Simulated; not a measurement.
A single layer of LuSb after relaxation:

```
CELL_PARAMETERS angstrom
4.95797 0.00000 0.00000
-2.47898 4.29373 0.00000
0.00000 0.00000 28.00000
ATOMIC_POSITIONS crystal
Lu 0.33333 0.66667 0.50010
Sb 0.66667 0.33333 0.49990
```

Level of theory: DFT PBE+D3(BJ), scalar-relativistic, plane waves, PAW. Settings: cutoff 420 eV, Γ-centred mesh 6×6×1 on the computed 2-atom cell, Gaussian smearing of 0.02 eV; no spin polarisation. No periodic images along c.

- Band gap on the sampled k points: 1.66 eV
- Least direct gap: 1.79 eV
- Ionisation potential from the Kohn-Sham band edge: 4.84 eV (top face), 4.86 eV (bottom face)
- Electron affinity from the Kohn-Sham band edge: 3.18 eV (top face), 3.20 eV (bottom face)
- Bader charges (e): Lu1 1.60, Sb2 -1.60

Spin-orbit coupling is left out, which matters for the bands of heavy elements. The sheet is a generated trial structure of the honeycomb type, which may not exist.

Time and hardware: the PBE+D3(BJ) single point behind this (2 atoms in its input) took 46 s (wall time) on 2 threads of Arm Neoverse V1, with a peak memory of 0.85 GiB. The host was shared with other jobs. The program was a development build.
